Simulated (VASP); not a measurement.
# AlGaN2 (P4/mmm) in VASP: relaxation of cell and atoms with PBE

Aim: the relaxation of cell and atoms of AlGaN2 with PBE.

All numbers are computed with VASP 6.6.1; they aren't measurements. Logs are shortened: lines on timing, memory, paths and dates and some standing lists are left out, and cuts for length are marked.

## (1) The crystal as given

Symmetry: P4/mmm, No. 123, tetragonal system. The conventional cell has a = 3.565 Å, b = 3.565 Å, c = 3.487 Å, α = 90.00°, β = 90.00°, γ = 90.00°. Al (site symmetry 4/mmm) is surrounded by 8 N at 2.49 Å and 4 Ga at 2.52 Å. Around Ga (site symmetry 4/mmm) lie 8 N at 2.49 Å and 4 Al at 2.52 Å. Around N (site symmetry mmm) lie 4 Al at 2.49 Å and 4 Ga at 2.49 Å and 4 N at 2.52 Å.

The cell was built by a generator and needn't be a form met in nature.

## (2) Relaxation of cell and atoms, PBE

The input, INCAR:

```
ALGO     = Fast           # electronic algorithm
EDIFF    = 1E-4           # SCF threshold, eV
EDIFFG   = -0.08          # ionic threshold
ENCUT    = 520            # plane-wave cutoff, eV
GGA      = PE             # functional
IBRION   = 2              # ionic algorithm
ISIF     = 3              # what is computed and relaxed
ISMEAR   = 0              # smearing method
LASPH    = T              # aspherical terms in the spheres
LCHARG   = F              # write CHGCAR
LREAL    = F              # projectors in reciprocal space
LWAVE    = F              # write WAVECAR
NELM     = 60             # most SCF steps
NSW      = 24             # ionic steps
PREC     = Normal         # precision mode
SIGMA    = 0.15           # smearing width, eV
```

The input, KPOINTS:

```
k-points
0
Gamma
  4 4 5
```

The input, POSCAR:

```
AlGaN2
1.0
    3.5646396000      0.0000000000      0.0000000000
    0.0000000000      3.5646396000      0.0000000000
    0.0000000000      0.0000000000      3.4873340300
Al Ga N
1 1 2
Direct
    0.5000000000      0.5000000000      0.0000000000
    0.0000000000      0.0000000000      0.0000000000
    0.0000000000      0.5000000000      0.5000000000
    0.5000000000      0.0000000000      0.5000000000
```

Potentials or basis: VASP PAW PBE potentials, release 64 (Al, Ga_d, N).

Started as:

```bash
cat potpaw_PBE.64/Al/POTCAR potpaw_PBE.64/Ga_d/POTCAR potpaw_PBE.64/N/POTCAR > POTCAR
mpirun -np 1 vasp_std > vasp.out
```

OUTCAR:

```text
EDIFF = 1E-4
   EDIFFG = -0.08
   ENCUT = 520
   GGA = PE
   IBRION = 2
   ISIF = 3
   ISMEAR = 0
   LASPH = T
   LREAL = F
   NELM = 60
   NSW = 24
   PREC = Normal

 ion  position               nearest neighbor table
   1  0.500  0.500  0.000-   3 2.49   4 2.49   3 2.49   4 2.49   4 2.49   4 2.49   3 2.49   3 2.49
                             2 2.52   2 2.52   2 2.52   2 2.52
   2  0.000  0.000  0.000-   1 2.52   1 2.52   1 2.52   1 2.52
   3  0.000  0.500  0.500-   1 2.49   1 2.49   1 2.49   1 2.49
   4  0.500  0.000  0.500-   1 2.49   1 2.49   1 2.49   1 2.49

  LATTYP: Found a simple tetragonal cell.
 ALAT       =     3.5646396000
 C/A-ratio  =     0.9783132157

  Lattice vectors:

 A1 = (   3.5646396000,   0.0000000000,   0.0000000000)
 A2 = (   0.0000000000,   3.5646396000,   0.0000000000)
 A3 = (   0.0000000000,   0.0000000000,   3.4873340300)

Analysis of symmetry for initial positions (statically):
=====================================================================
 Subroutine PRICEL returns:
 Original cell was already a primitive cell.

 Routine SETGRP: Setting up the symmetry group for a
 simple tetragonal supercell.

 Subroutine GETGRP returns: Found 16 space group operations
 (whereof 16 operations were pure point group operations)
 out of a pool of 16 trial point group operations.

The static configuration has the point symmetry D_4h.

Analysis of symmetry for dynamics (positions and initial velocities):
=====================================================================
 Subroutine PRICEL returns:
 Original cell was already a primitive cell.

 Routine SETGRP: Setting up the symmetry group for a
 simple tetragonal supercell.

 Subroutine GETGRP returns: Found 16 space group operations
 (whereof 16 operations were pure point group operations)
 out of a pool of 16 trial point group operations.

The dynamic configuration has the point symmetry D_4h.

 Subroutine INISYM returns: Found 16 space group operations
 (whereof 16 operations are pure point group operations),
 and found     1 'primitive' translations

----------------------------------------------------------------------------------------

                                     Primitive cell

  volume of cell :      44.3124

  direct lattice vectors                    reciprocal lattice vectors
     3.564639600  0.000000000  0.000000000     0.280533269  0.000000000  0.000000000
     0.000000000  3.564639600  0.000000000     0.000000000  0.280533269  0.000000000
     0.000000000  0.000000000  3.487334030     0.000000000  0.000000000  0.286751998

  length of vectors
     3.564639600  3.564639600  3.487334030     0.280533269  0.280533269  0.286751998
[... 102 lines left out ...]
   LORBIT       =      0    0 simple, 1 ext, 2 COOP (PROOUT), +10 PAW based schemes
   GGA     = PE    functional components
   LHFCALC =     F    Hartree Fock is set to
   AEXX    =    0.0000 exact exchange contribution
   IVDW    =     0    specifies the selected vdW correction
   LEPSILON=     F    determine dielectric tensor
   LRPA    =     F    only Hartree local field effects (RPA)
 conjugate gradient relaxation of ions
 non-spin polarized calculation
 RMM-DIIS sequential band-by-band and
 Gauss-broadening in eV      SIGMA  =   0.15
  energy-cutoff  :      520.00
  volume of cell :       44.31
 maximum number of plane-waves:      1207
   NGX = 13   NGY = 13   NGZ = 13

--------------------------------------- Ionic step        1  -------------------------------------------

 number of electron      25.9999958 magnetization

 Free energy of the ion-electron system (eV)
  ---------------------------------------------------
  ext. energy  EPLUGINS =         0.00000000
  ---------------------------------------------------
  free energy    TOTEN  =       -17.57903763 eV

  energy without entropy =      -17.55291988  energy(sigma->0) =      -17.56597876

------------------------ aborting loop because EDIFF is reached ----------------------------------------

  FORCE on cell =-STRESS in cart. coord.  units (eV):
  Direction    XX          YY          ZZ          XY          YZ          ZX
  --------------------------------------------------------------------------------------
  -------------------------------------------------------------------------------------
  Total        5.0488089      5.0488089    -10.7010316      0.0000000      0.0000000      0.0000000
  in kB      182.5470055    182.5470055   -386.9113103      0.0000000      0.0000000      0.0000000
  external PRESSURE =      -7.2724331 kB  Pullay stress =       0.0000000 kB
[... 63 lines left out ...]
--------------------------------------- Ionic step        3  -------------------------------------------

 number of electron      26.0000120 magnetization

 E-fermi :  11.3711     XC(G=0): -12.9053

 val. band max:       11.3297494629   @ k =   0.5000   0.2500   0.2000
 cond. band min:      11.5246022899   @ k =   0.5000   0.5000   0.0000
 fundamental gap:      0.1948528270
 Fermi energy:        11.3710586616

 k-point     1 :       0.0000    0.0000    0.0000
  band No.  band energies     occupation
      1      -9.1541      2.00000
      2      -8.2503      2.00000
      3      -7.5888      2.00000
      4      -5.3456      2.00000
      5      -4.6035      2.00000
      6      -4.1099      2.00000
[... 380 lines left out ...]
  FREE ENERGIE OF THE ION-ELECTRON SYSTEM (eV)
  ---------------------------------------------------
  free  energy   TOTEN  =       -10.6384231707 eV

  energy  without entropy=      -10.6250290710  energy(sigma->0) =      -10.63172612

[... ionic steps 4 to 7 ...]

--------------------------------------- Ionic step        8  -------------------------------------------

 number of electron      25.9999929 magnetization

------------------------ aborting loop because EDIFF is reached ----------------------------------------
[... 71 lines left out ...]
--------------------------------------- Ionic step       10  -------------------------------------------

 number of electron      25.9999952 magnetization

 Free energy of the ion-electron system (eV)
  ---------------------------------------------------
  ext. energy  EPLUGINS =         0.00000000
  ---------------------------------------------------
  free energy    TOTEN  =       -20.31865508 eV

  energy without entropy =      -20.30082414  energy(sigma->0) =      -20.30973961

 E-fermi :   8.9088     XC(G=0): -12.4207

 val. band max:        8.7793537738   @ k =   0.2500   0.2500   0.4000
 cond. band min:       8.9186424170   @ k =   0.2500   0.2500   0.0000
 fundamental gap:      0.1392886432
 Fermi energy:         8.9088198051

 k-point     1 :       0.0000    0.0000    0.0000
  band No.  band energies     occupation
      1      -8.5638      2.00000
      2      -6.5144      2.00000
      3      -6.2062      2.00000
      4      -5.9820      2.00000
      5      -5.8288      2.00000
      6      -5.8288      2.00000
[... 380 lines left out ...]
  FREE ENERGIE OF THE ION-ELECTRON SYSTEM (eV)
  ---------------------------------------------------
  free  energy   TOTEN  =       -20.3186550816 eV

  energy  without entropy=      -20.3008241393  energy(sigma->0) =      -20.30973961

 reached required accuracy - stopping structural energy minimisation
```

OSZICAR:

```text
N       E                     dE             d eps       ncg     rms          rms(c)
DAV:   1     0.151933687408E+03    0.15193E+03   -0.13452E+04   653   0.225E+03
DAV:   2    -0.349922661343E+01   -0.15543E+03   -0.15163E+03   716   0.393E+02
DAV:   3    -0.186929804444E+02   -0.15194E+02   -0.14644E+02   820   0.105E+02
[... 115 lines left out ...]
DAV:   1    -0.203238619353E+02   -0.73724E-02   -0.15231E-01   788   0.617E+00    0.489E-01
RMM:   2    -0.203199814153E+02    0.38805E-02   -0.10044E-02   676   0.113E+00    0.243E-01
RMM:   3    -0.203188521464E+02    0.11293E-02   -0.18845E-03   668   0.474E-01    0.955E-02
RMM:   4    -0.203186556765E+02    0.19647E-03   -0.48640E-04   501   0.217E-01    0.190E-02
RMM:   5    -0.203186550816E+02    0.59490E-06   -0.91457E-05   371   0.120E-01
  10 F= -.20318655E+02 E0= -.20309740E+02  d E =-.212207E-01
```

Run time: 48 s. Hardware: 1 thread of AMD EPYC 9R14 (Zen 4), shared host; peak memory 0.11 GiB.

What came out:

```yaml
Free_energy: -20.3187 eV
Relaxed_volume: 9.65 Å³/atom
Relaxed_cell: a = 3.766 Å, b = 3.766 Å, c = 2.722 Å, α = 90.00°, β = 90.00°, γ = 90.00°
Space_group_after_relaxing_to_0.05_Å: P4/mmm (No. 123)
Energy_gained_by_relaxing: 684.9 meV/atom
Ionic_steps: 10
Pressure_after_relaxing: 0.0 GPa
Band_gap_on_the_k_mesh: none (metal or under the smearing width)
```

Stress tensor (GPa, compression positive):
```
 0.10  0.00  0.00
 0.00  0.10  0.00
 0.00  0.00 -0.25
```

Step by step:
```
step  energy change (eV)  largest force (eV/Å)  pressure (GPa)  volume (Å³)
   1              0.0000                0.0000           -0.73        44.31
   2             -2.0966                0.0000          -13.02        43.44
   3              6.9406                0.0000          102.92        34.60
   4             -2.5494                0.0000          -13.72        42.61
   5             -2.6249                0.0000            9.28        36.66
   6             -2.7185                0.0000           -1.35        39.07
   7             -2.7180                0.0000           -3.90        39.23
   8             -2.7184                0.0000           -2.00        39.14
   9             -2.7375                0.0000            0.08        38.46
  10             -2.7396                0.0000           -0.02        38.61
```

Final structure:
```
CELL_PARAMETERS angstrom
3.76634 0.00000 0.00000
0.00000 3.76634 0.00000
0.00000 0.00000 2.72206
ATOMIC_POSITIONS crystal
Al 0.50000 0.50000 0.00000
Ga 0.00000 0.00000 0.00000
N 0.00000 0.50000 0.50000
N 0.50000 0.00000 0.50000
```

Caveat: the k mesh is coarse (spacing up to 0.44 Å⁻¹), so the values aren't converged; the relaxation stopped at a loose force limit of 0.08 eV/Å, so its end isn't a converged minimum.
